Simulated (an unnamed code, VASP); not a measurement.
# Ga31P32H (V_Ga-H1) in two plane-wave programs

Wanted: the spread between two codes on one cell, functional and k mesh. Of the first pair: The structure shown is the start of the unnamed-code relaxation below; VASP solves that cell, so the two are compared at the walk's first step.

Method: plane waves, with VASP 6.6.1 beside it; PBE, in the unnamed code.

### Step 1. Set-up

The cell holds 64 atoms: 31 Ga, 32 P and 1 H. Its edges and angles: a = 11.012 Å, b = 11.012 Å, c = 11.012 Å, α = 90.0°, β = 90.0°, γ = 90.0°. It derives from GaP (GaP (F-43m)). Nearest the centre at fractional (0.500, 0.500, 0.500): H64 at 0.92 Å, P53 at 2.33 Å, P35 at 2.38 Å, P56 at 2.39 Å, P46 at 2.41 Å, Ga24 at 3.85 Å, Ga31 at 3.85 Å, Ga27 at 3.86 Å.

### Step 2. The unnamed code: relaxation, PBE

The unnamed code runs on its default PAW (the set named soft_2) files.

The two programs are compared at the cell with which this relaxation starts, whose forces are those of its first step.

File input.yaml:

```yaml
crystal:
  lattice:
    - [11.01196805, 0.0, 0.0]
    - [0.0, 0.0, -11.01196805]
    - [0.0, 11.01196805, 0.0]
  atoms:
    - { symbol: Ga, position: [0.0, 0.0, 0.0] }
    - { symbol: Ga, position: [0.0, 0.25, 0.25] }
    - { symbol: Ga, position: [0.25, 0.0, 0.25] }
    - { symbol: Ga, position: [0.25, 0.25, 0.0] }
    - { symbol: P, position: [0.125, 0.125, 0.375] }
    - { symbol: P, position: [0.125, 0.375, 0.125] }
    - { symbol: P, position: [0.375, 0.125, 0.125] }
    - { symbol: P, position: [0.375, 0.375, 0.375] }
    - { symbol: Ga, position: [0.0, 0.0, 0.5] }
    - { symbol: Ga, position: [0.0, 0.25, 0.75] }
    - { symbol: Ga, position: [0.25, 0.0, 0.75] }
    - { symbol: Ga, position: [0.25, 0.25, 0.5] }
    - { symbol: P, position: [0.125, 0.125, 0.875] }
    - { symbol: P, position: [0.125, 0.375, 0.625] }
    - { symbol: P, position: [0.375, 0.125, 0.625] }
    - { symbol: P, position: [0.375, 0.375, 0.875] }
    - { symbol: Ga, position: [0.0, 0.5, 0.0] }
    - { symbol: Ga, position: [0.0, 0.75, 0.25] }
    - { symbol: Ga, position: [0.25, 0.5, 0.25] }
    - { symbol: Ga, position: [0.25, 0.75, 0.0] }
    - { symbol: P, position: [0.125, 0.625, 0.375] }
    - { symbol: P, position: [0.125, 0.875, 0.125] }
    - { symbol: P, position: [0.375, 0.625, 0.125] }
    - { symbol: P, position: [0.375, 0.875, 0.375] }
    - { symbol: Ga, position: [0.0, 0.5, 0.5] }
    - { symbol: Ga, position: [0.0, 0.75, 0.75] }
    - { symbol: Ga, position: [0.25, 0.5, 0.75] }
    - { symbol: Ga, position: [0.25, 0.75, 0.5] }
    - { symbol: P, position: [0.125, 0.625, 0.875] }
    - { symbol: P, position: [0.125, 0.875, 0.625] }
    - { symbol: P, position: [0.375, 0.625, 0.625] }
    - { symbol: P, position: [0.375, 0.875, 0.875] }
    - { symbol: Ga, position: [0.5, 0.0, 0.0] }
    - { symbol: Ga, position: [0.5, 0.25, 0.25] }
    - { symbol: Ga, position: [0.75, 0.0, 0.25] }
    - { symbol: Ga, position: [0.75, 0.25, 0.0] }
    - { symbol: P, position: [0.625, 0.125, 0.375] }
    - { symbol: P, position: [0.625, 0.375, 0.125] }
    - { symbol: P, position: [0.875, 0.125, 0.125] }
    - { symbol: P, position: [0.875, 0.375, 0.375] }
    - { symbol: Ga, position: [0.5, 0.0, 0.5] }
    - { symbol: Ga, position: [0.5, 0.25, 0.75] }
    - { symbol: Ga, position: [0.75, 0.0, 0.75] }
    - { symbol: Ga, position: [0.75, 0.25, 0.5] }
    - { symbol: P, position: [0.625, 0.125, 0.875] }
    - { symbol: P, position: [0.625, 0.375, 0.625] }
    - { symbol: P, position: [0.875, 0.125, 0.625] }
    - { symbol: P, position: [0.875, 0.375, 0.875] }
    - { symbol: Ga, position: [0.5, 0.5, 0.0] }
    - { symbol: Ga, position: [0.5, 0.75, 0.25] }
    - { symbol: Ga, position: [0.75, 0.5, 0.25] }
    - { symbol: Ga, position: [0.75, 0.75, 0.0] }
    - { symbol: P, position: [0.625, 0.625, 0.375] }
    - { symbol: P, position: [0.625, 0.875, 0.125] }
    - { symbol: P, position: [0.875, 0.625, 0.125] }
    - { symbol: P, position: [0.875, 0.875, 0.375] }
    - { symbol: Ga, position: [0.5, 0.75, 0.75] }
    - { symbol: Ga, position: [0.75, 0.5, 0.75] }
    - { symbol: Ga, position: [0.75, 0.75, 0.5] }
    - { symbol: P, position: [0.625, 0.625, 0.875] }
    - { symbol: P, position: [0.625, 0.875, 0.625] }
    - { symbol: P, position: [0.875, 0.625, 0.625] }
    - { symbol: P, position: [0.875, 0.875, 0.875] }
    - { symbol: H, position: [0.450904, 0.450904, 0.450904] }
  host:
    repeats: [2, 2, 2]
    atoms:
      - { symbol: Ga, position: [0.0, 0.0, 0.0] }
      - { symbol: Ga, position: [0.0, 0.5, 0.5] }
      # ... 6 more atoms of the perfect host
basis:
  ecutwfc: 420
  xc_grid: 2
hamiltonian:
  xc: pbe
kpoints:
  mp_grid: { grid: [1, 1, 1] }
scf:
  occupations: { method: fermi_dirac, width: 0.01 }
  max_iter: 80
output:
  forces: true
  charged_corrections:
    epsilon: 10.63
    static_epsilon: 12.86
    defect_position: [0.5, 0.5, 0.5]
relax:
  f_tol: 0.01
  max_steps: 80
  random_displacement: { amplitude: 0.05, seed: 4444 }
checkpoint:
  write: "../q0.relax_smeared.run"
  compress: false
  write_wavefunctions: true
  write_every: 100000
```

Started as:

```bash
$ dft run input.yaml --threads 4 --pin off --max-ram 7536MiB --backend cpu --events-out ev --progress --plain --runs-dir out
```

Numbers of over 12 decimals in the logs are rounded to 6 here.

Log:

```text
Engine: dft, aarch64-unknown-linux-gnu
Pseudopotentials: kind: paw
Pseudopotential: Ga, paw, valence charge 13, recommended cutoff 420 eV (normal), Ga.paw
Pseudopotential: P, paw, valence charge 5, recommended cutoff 420 eV (normal), P.paw
Pseudopotential: H, paw, valence charge 1, recommended cutoff 420 eV (normal), H.paw
Functional definition: PBE
  parameter kappa = 0.804
  parameter beta = 0.066725
  exchange = pbe_x(kappa = kappa, mu = beta*pi^2/3)
  correlation = pbe_c(beta = beta)
Crystal: 64 atoms, lattice volume = 1335.349 Å³
Basis set: ecut = 420 eV, 26001 PW (Γ), exchange–correlation on 150×150×150 points (8 copies of the dense FFT grid, shifted against one another)
Bands: 346, of which v1, the nominal top of the filled ones, is band 282 counted from 1 (281 counted from 0)
Symmetry: 1 space group operations
k-points: 1
Non-local potential: Ga, projectors of the file, l = 0: 2, l = 1: 2, l = 2: 3, l = 3: 1
Non-local potential: P, projectors of the file, l = 0: 2, l = 1: 2, l = 2: 2
Non-local potential: H, projectors of the file, l = 0: 2, l = 1: 1
PAW form: soft (Blöchl's): semilocal exchange-correlation on the pseudo side does not see the compensation charge
PAW one-centre angular grid: Ga, 590 points (default); XC on 64 Gauss nodes
PAW one-centre angular grid: P, 110 points (default); XC on 64 Gauss nodes
PAW one-centre angular grid: H, 110 points (default); XC on 64 Gauss nodes
Initial density: superposition of atomic densities (neutral atoms: chi_scale 0, normalization atom), corrected by the library's trained network
Initial wavefunctions: pseudopotential atomic-orbital guess
Functional: x = pbe(κ = 0.804, μ = 0.219515), c = pbe(β = 0.066725)
SCF iter   1: F=—  HF=-141490.223945 eV  |F-HF|=—  |Δ(HF+E_count)|=         —  Δρ=3.80e-3  dr2=7.48e-1  ethr=1.77e-3  ⟨swp⟩=8.0  Hψ=1442  notcnv=0  defer=9
preconditioner: auto → LDOS  [metal: Δε(μ)=0.015 eV  Ē_g=13.765 eV  σ=0.010 eV  W_gap=0.36  n_scr=304 (ndim 8)  ℏωp=24.1 eV  f_vac=0.016  D(μ)=86.86/eV (n_scr^D=924)  β→1.0]
SCF iter   2: F=—  HF=-141490.128814 eV  |F-HF|=—  |Δ(HF+E_count)|=   9.51e-2  Δρ=2.77e-3  dr2=4.58e-1  ethr=1.33e-4  ⟨swp⟩=2.0  Hψ=480  notcnv=0  defer=52
SCF iter   3: F=—  HF=-141490.118459 eV  |F-HF|=—  |Δ(HF+E_count)|=   1.04e-2  Δρ=2.63e-3  dr2=3.66e-1  ethr=8.12e-5  ⟨swp⟩=2.0  Hψ=565  notcnv=0  defer=52
SCF iter   4: F=—  HF=-141490.092141 eV  |F-HF|=—  |Δ(HF+E_count)|=   2.63e-2  Δρ=1.96e-3  dr2=2.36e-1  ethr=6.50e-5  ⟨swp⟩=3.0  Hψ=588  notcnv=0  defer=52
SCF iter   5: F=—  HF=-141490.079876 eV  |F-HF|=—  |Δ(HF+E_count)|=   1.23e-2  Δρ=1.60e-3  dr2=1.41e-1  ethr=4.18e-5  ⟨swp⟩=2.0  Hψ=305  notcnv=0  defer=52
SCF iter   6: F=—  HF=-141490.072906 eV  |F-HF|=—  |Δ(HF+E_count)|=   6.97e-3  Δρ=1.31e-3  dr2=9.03e-2  ethr=2.49e-5  ⟨swp⟩=3.0  Hψ=309  notcnv=0  defer=52
SCF iter   7: F=—  HF=-141490.067492 eV  |F-HF|=—  |Δ(HF+E_count)|=   5.41e-3  Δρ=9.55e-4  dr2=4.58e-2  ethr=1.60e-5  ⟨swp⟩=3.0  Hψ=317  notcnv=0  defer=52
SCF iter   8: F=—  HF=-141490.064718 eV  |F-HF|=—  |Δ(HF+E_count)|=   2.77e-3  Δρ=6.86e-4  dr2=2.41e-2  ethr=8.11e-6  ⟨swp⟩=3.0  Hψ=449  notcnv=0  defer=52
SCF iter   9: F=—  HF=-141490.062974 eV  |F-HF|=—  |Δ(HF+E_count)|=   1.74e-3  Δρ=5.03e-4  dr2=1.18e-2  ethr=4.27e-6  ⟨swp⟩=3.0  Hψ=587  notcnv=0  defer=52
SCF iter  10: F=—  HF=-141490.061529 eV  |F-HF|=—  |Δ(HF+E_count)|=   1.44e-3  Δρ=3.65e-4  dr2=5.42e-3  ethr=2.09e-6  ⟨swp⟩=2.0  Hψ=449  notcnv=0  defer=52
SCF iter  11: F=—  HF=-141490.060729 eV  |F-HF|=—  |Δ(HF+E_count)|=   8.00e-4  Δρ=2.42e-4  dr2=2.35e-3  ethr=9.61e-7  ⟨swp⟩=2.0  Hψ=487  notcnv=0  defer=52
SCF iter  12: F=—  HF=-141490.059765 eV  |F-HF|=—  |Δ(HF+E_count)|=   9.64e-4  Δρ=1.50e-4  dr2=9.06e-4  ethr=4.16e-7  ⟨swp⟩=2.0  Hψ=418  notcnv=0  defer=52
SCF iter  13: F=—  HF=-141490.059677 eV  |F-HF|=—  |Δ(HF+E_count)|=   8.83e-5  Δρ=1.02e-4  dr2=4.11e-4  ethr=1.61e-7  ⟨swp⟩=2.0  Hψ=552  notcnv=0  defer=52
SCF iter  14: F=—  HF=-141490.059619 eV  |F-HF|=—  |Δ(HF+E_count)|=   5.82e-5  Δρ=6.99e-5  dr2=2.11e-4  ethr=7.29e-8  ⟨swp⟩=2.0  Hψ=566  notcnv=0  defer=52
SCF iter  15: F=—  HF=-141490.059606 eV  |F-HF|=—  |Δ(HF+E_count)|=   1.29e-5  Δρ=4.76e-5  dr2=9.37e-5  ethr=3.74e-8  ⟨swp⟩=2.0  Hψ=553  notcnv=0  defer=52
SCF iter  16: F=—  HF=-141490.059596 eV  |F-HF|=—  |Δ(HF+E_count)|=   1.01e-5  Δρ=3.42e-5  dr2=4.98e-5  ethr=1.66e-8  ⟨swp⟩=2.0  Hψ=553  notcnv=0  defer=52
SCF iter  17: F=—  HF=-141490.059591 eV  |F-HF|=—  |Δ(HF+E_count)|=   4.72e-6  Δρ=2.64e-5  dr2=3.11e-5  ethr=8.83e-9  ⟨swp⟩=2.0  Hψ=475  notcnv=0  defer=52
SCF iter  18: F=—  HF=-141490.059588 eV  |F-HF|=—  |Δ(HF+E_count)|=   2.62e-6  Δρ=1.99e-5  dr2=1.91e-5  ethr=5.52e-9  ⟨swp⟩=2.0  Hψ=435  notcnv=0  defer=52
SCF iter  19: F=—  HF=-141490.059587 eV  |F-HF|=—  |Δ(HF+E_count)|=   1.43e-6  Δρ=1.51e-5  dr2=1.32e-5  ethr=3.39e-9  ⟨swp⟩=3.0  Hψ=577  notcnv=0  defer=52
[...]
max |Σ_I F_I| component: 4.01e-5 eV/Å
--- Band table (eV) ---
  k-point 0: bands = [... 278 lower, 6.2093, 6.2094, 6.5225, 6.7807, 6.7816, 8.1157, 8.1385, 8.1387, ... 60 higher]
--- Relaxed structure (5 steps of the walk, 5 accepted, 0 SCFs on fresh bases) ---
  F+E_penalty+E_count = -141491.00770276 eV   max|allowed force component| = 6.149e-3 eV/Å
  atoms:
    - { symbol: Ga, position: [-1.961619666504856e-6, 0.000270448, -0.00020944] }
    - { symbol: Ga, position: [-0.000781898, 0.250943, 0.250476] }
    - { symbol: Ga, position: [0.250738, -0.000555996, 0.250553] }
    - { symbol: Ga, position: [0.250699, 0.250937, -0.00100571] }
    - { symbol: P, position: [0.124241, 0.124477, 0.375014] }
    - { symbol: P, position: [0.124220, 0.375412, 0.124002] }
    - { symbol: P, position: [0.375191, 0.124516, 0.124108] }
    - { symbol: P, position: [0.365774, 0.366028, 0.365562] }
    - { symbol: Ga, position: [-0.000670147, -0.000395332, 0.500193] }
    - { symbol: Ga, position: [-6.282024025585333e-8, 0.251037, 0.750105] }
    - { symbol: Ga, position: [0.250733, 0.000267477, 0.750066] }
    - { symbol: Ga, position: [0.247093, 0.247414, 0.502982] }
    - { symbol: P, position: [0.125444, 0.125713, 0.875280] }
    - { symbol: P, position: [0.125815, 0.376866, 0.626269] }
    - { symbol: P, position: [0.376569, 0.126079, 0.626199] }
    - { symbol: P, position: [0.375695, 0.376094, 0.874545] }
    - { symbol: Ga, position: [-0.000638421, 0.500718, -0.000868819] }
    - { symbol: Ga, position: [3.449320364709547e-5, 0.750580, 0.250604] }
    - { symbol: Ga, position: [0.247131, 0.503417, 0.246819] }
    - { symbol: Ga, position: [0.250735, 0.750615, -0.000161056] }
    - { symbol: P, position: [0.125876, 0.626639, 0.376378] }
    - { symbol: P, position: [0.125456, 0.875791, 0.125325] }
    - { symbol: P, position: [0.376631, 0.626720, 0.125592] }
    - { symbol: P, position: [0.375802, 0.874918, 0.375637] }
    - { symbol: Ga, position: [-0.000200482, 0.500739, 0.500305] }
    - { symbol: Ga, position: [-0.000124943, 0.749896, 0.749386] }
    - { symbol: Ga, position: [0.254240, 0.504058, 0.747308] }
    - { symbol: Ga, position: [0.254386, 0.747593, 0.503489] }
    - { symbol: P, position: [0.125624, 0.626164, 0.875159] }
    - { symbol: P, position: [0.125701, 0.875530, 0.625591] }
    - { symbol: P, position: [0.381213, 0.620666, 0.620434] }
    - { symbol: P, position: [0.375750, 0.875410, 0.874923] }
    - { symbol: Ga, position: [0.500348, -0.000393721, -0.000854444] }
    - { symbol: Ga, position: [0.503190, 0.247396, 0.246911] }
    - { symbol: Ga, position: [0.750307, 0.000272483, 0.250563] }
    - { symbol: Ga, position: [0.750261, 0.251055, -0.000152586] }
    - { symbol: P, position: [0.626439, 0.126079, 0.376413] }
    - { symbol: P, position: [0.626477, 0.376907, 0.125680] }
    - { symbol: P, position: [0.875477, 0.125715, 0.125276] }
    - { symbol: P, position: [0.874751, 0.376042, 0.375541] }
    - { symbol: Ga, position: [0.500537, -5.904997060815653e-6, 0.500339] }
    - { symbol: Ga, position: [0.503438, 0.254599, 0.747306] }
    - { symbol: Ga, position: [0.749496, 0.000177687, 0.749400] }
    - { symbol: Ga, position: [0.747475, 0.254599, 0.503311] }
    - { symbol: P, position: [0.625770, 0.126000, 0.875151] }
    - { symbol: P, position: [0.620783, 0.381258, 0.620654] }
    - { symbol: P, position: [0.875272, 0.125937, 0.625666] }
    - { symbol: P, position: [0.875118, 0.376053, 0.874957] }
    - { symbol: Ga, position: [0.500549, 0.500761, -0.000441274] }
    - { symbol: Ga, position: [0.503661, 0.747659, 0.254164] }
    - { symbol: Ga, position: [0.747527, 0.504029, 0.254075] }
    - { symbol: Ga, position: [0.749589, 0.749901, -0.0002143] }
    - { symbol: P, position: [0.620612, 0.620731, 0.380972] }
    - { symbol: P, position: [0.625793, 0.875611, 0.125558] }
    - { symbol: P, position: [0.875412, 0.626137, 0.125479] }
    - { symbol: P, position: [0.875101, 0.875365, 0.375647] }
    - { symbol: Ga, position: [0.497106, 0.746916, 0.746540] }
    - { symbol: Ga, position: [0.746795, 0.497610, 0.746602] }
    - { symbol: Ga, position: [0.746657, 0.746941, 0.496969] }
    - { symbol: P, position: [0.625413, 0.625717, 0.874476] }
    - { symbol: P, position: [0.625338, 0.874825, 0.625233] }
    - { symbol: P, position: [0.874651, 0.625662, 0.625151] }
    - { symbol: P, position: [0.875248, 0.875583, 0.875108] }
    - { symbol: H, position: [0.440101, 0.440453, 0.439862] }
```

It took 2 min on 4 threads of Arm Neoverse V1, shared host; peak memory 1.6 GiB.

### Step 3. VASP: single point, PBE, start cell, pair 1

The same cell, functional, mesh and smearing now go to VASP, with its own data sets.

Lines of VASP's logs that name or quote its potential files are left out.

File INCAR:

```
SYSTEM = Ga31P32H
PREC = Accurate
ENCUT = 400
EDIFF = 1E-06
NELM = 120
ISMEAR = -1
SIGMA = 0.01
LREAL = Auto
ALGO = Normal
GGA = PE
NBANDS = 328
LORBIT = 11
LWAVE = .FALSE.
LCHARG = .FALSE.
ISIF = 2
LASPH = .TRUE.
GGA_COMPAT = .FALSE.
NCORE = 2
```

File POSCAR:

```
Ga31P32H
1.0
   11.0119680541      0.0000000000      0.0000000000
    0.0000000000      0.0000000000    -11.0119680541
    0.0000000000     11.0119680541      0.0000000000
Ga P H
31 32 1
Direct
    0.0040411487      0.0018064891      0.0010109909
    0.9982265659      0.2472058570      0.2531087074
    0.2490690117      0.9959534027      0.2481630882
    0.2455876176      0.2505575739      0.9990853588
    0.9958891998      0.9981694462      0.4993942021
    0.9965014428      0.2510778261      0.7526860738
    0.2473797587      0.0021617389      0.7530128093
    0.2472832274      0.2486910593      0.4966055089
    0.9992777858      0.4960852568      0.9978161034
    0.9975603816      0.7512662550      0.2536139758
    0.2502752448      0.4954685641      0.2499165441
    0.2461775213      0.7523949361      0.0005190716
    0.0042149596      0.5008289139      0.4985290525
    0.9995568458      0.7477121219      0.7461031452
    0.2465274133      0.5019834759      0.7478497903
    0.2497628023      0.7462010387      0.4975245999
    0.5025656606      0.0022545470      0.9970082550
    0.4958353469      0.2496033394      0.2517648967
    0.7492397326      0.9981081493      0.2459430491
    0.7523468066      0.2538256546      0.0006878879
    0.5018320043      0.0039022089      0.4985741852
    0.5040113604      0.2502142202      0.7478834809
    0.7509414266      0.0043215708      0.7489734768
    0.7470805363      0.2529362587      0.5018630614
    0.5024778471      0.5027175862      0.9973369883
    0.4987808694      0.7507902274      0.2456982246
    0.7474574898      0.5029718551      0.2523065801
    0.7484834645      0.7535312452      0.0024180056
    0.4969417794      0.7525545805      0.7478233645
    0.7520758287      0.5038479927      0.7512247547
    0.7470492976      0.7473853865      0.4977475391
    0.1286354985      0.1275790116      0.3741352118
    0.1232359187      0.3709790094      0.1261559236
    0.3744145442      0.1206318429      0.1260920839
    0.3788499004      0.3733015733      0.3732942177
    0.1275042747      0.1238120192      0.8714036358
    0.1246674521      0.3751904273      0.6295243471
    0.3762882329      0.1255189802      0.6293229299
    0.3732835021      0.3707988418      0.8748583316
    0.1280686607      0.6246031560      0.3716770681
    0.1295367906      0.8751662693      0.1250762800
    0.3732890415      0.6215787193      0.1274461561
    0.3759256274      0.8730347702      0.3710128816
    0.1227143952      0.6265639317      0.8785981718
    0.1258992937      0.8790195315      0.6230893484
    0.3735665577      0.6236827029      0.6291019885
    0.3757376501      0.8747697916      0.8705256820
    0.6277620827      0.1251736287      0.3714003691
    0.6287006978      0.3736006116      0.1272277574
    0.8746331221      0.1279445230      0.1215632840
    0.8774891965      0.3730950707      0.3717149360
    0.6271876168      0.1256857079      0.8789192770
    0.6226576363      0.3776403981      0.6221438317
    0.8783865838      0.1258551599      0.6279010224
    0.8782470992      0.3720496627      0.8761695414
    0.6233051137      0.6239552246      0.3709193470
    0.6207347285      0.8736927816      0.1241546464
    0.8732538047      0.6209136247      0.1259318946
    0.8731415631      0.8734086362      0.3711750688
    0.6251166881      0.6260705594      0.8794109239
    0.6232037694      0.8791624669      0.6247476351
    0.8794190060      0.6252990352      0.6259998182
    0.8751895168      0.8791022597      0.8769369792
    0.4485696813      0.4547398771      0.4515773180
```

File KPOINTS:

```
Automatic mesh
0
Gamma
1 1 1
0 0 0
```

PAW data sets: Ga_d, P and H (PBE family, release 64).

Started as:

```bash
$ mpirun -np 8 vasp_gam
```

Log:

```text
[banner, memory and clock lines left out]
running    8 mpi-ranks, on    1 nodes
[...]
LDA part: xc-table for (Slater+PW92), standard interpolation
 POSCAR, INCAR and KPOINTS ok, starting setup
[...]
entering main loop
       N       E                     dE             d eps       ncg     rms          rms(c)
DAV:   1     0.911053946176E+04    0.91105E+04   -0.19956E+05   704   0.252E+03
DAV:   2     0.214143578216E+04   -0.69691E+04   -0.67490E+04   656   0.710E+02
DAV:   3     0.102894216194E+02   -0.21311E+04   -0.20147E+04   840   0.246E+02
DAV:   4    -0.272916736981E+03   -0.28321E+03   -0.27360E+03   808   0.879E+01
[...]
DAV:  20    -0.283881212537E+03   -0.67367E-05   -0.61897E-05   728   0.505E-02    0.208E-02
DAV:  21    -0.283881211335E+03    0.12021E-05   -0.20517E-05   816   0.408E-02    0.130E-02
DAV:  22    -0.283881211580E+03   -0.24471E-06   -0.45794E-06   600   0.651E-03
   1 F= -.28388121E+03 E0= -.28386765E+03  d E =-.271278E-01
```

From OUTCAR (step 3):

```text
  Total        0.7131359      0.7136145      0.0170519     -3.6800554     -3.4969479     -0.6209077
  in kB        0.8556340      0.8562083      0.0204592     -4.4154005     -4.1957047     -0.7449769
  external PRESSURE =       0.5774338 kB  Pullay stress =       0.0000000 kB

 POSITION                                       TOTAL-FORCE (eV/Angst)
 -----------------------------------------------------------------------------------
      0.04450      0.01113     -0.01989        -0.181572     -0.119324      0.045782
     10.99244      2.78723     -2.72222         0.098783     -0.370969      0.003238
      2.74274      2.73276    -10.96741         0.332109      0.342687     -0.322996
      2.70440     11.00190     -2.75913         0.498916      0.117221      0.282291
     10.96670      5.49931    -10.99181         0.313936     -0.187909     -0.224894
     10.97344      8.28855     -2.76486         0.546913     -0.274671      0.222618
      2.72414      8.29215     -0.02380         0.520435     -0.610076      0.382934
      2.72308      5.46860     -2.73858         0.531516      0.918029     -0.291146
     11.00402     10.98792     -5.46287         0.109331      0.440061     -0.328526
     10.98510      2.79279     -8.27292         0.264387     -0.709869      0.442226
      2.75602      2.75207     -5.45608        -0.038437     -0.196375     -0.169021
      2.71090      0.00572     -8.28535         0.734553     -0.191754      0.405214
      0.04642      5.48979     -5.51511        -0.212374     -0.008301      0.271452
     11.00709      8.21606     -8.23378         0.229417      0.483457     -0.655744
[...]
-----------------------------------------------------------------------------------
    total drift:                                0.000030      0.001367      0.004626

  FREE ENERGIE OF THE ION-ELECTRON SYSTEM (eV)
  ---------------------------------------------------
  free  energy   TOTEN  =      -283.8812115800 eV

  energy  without entropy=     -283.8540838011  energy(sigma->0) =     -283.86764769

[... 2 further parts left out ...]
```

The run ends at a pressure of 0.06 GPa, with forces up to 1.1 eV/Å.

(Part 1 of 3 ends here.)

[Lines on the potential files, build, host, timing and source positions are cut from VASP's logs without a mark.]

[Logs are printed without paths, hosts, clocks, repeated set-up lines and the standing remarks that a program may print on its own settings, such as how far it seeks lower states.]

[Hosts, paths, dates, database ids (printed as entryN), source tags and the programs' standing remarks are cut or masked in the printed files.]

[VASP runs that did not converge can be left out without a line of their own.]
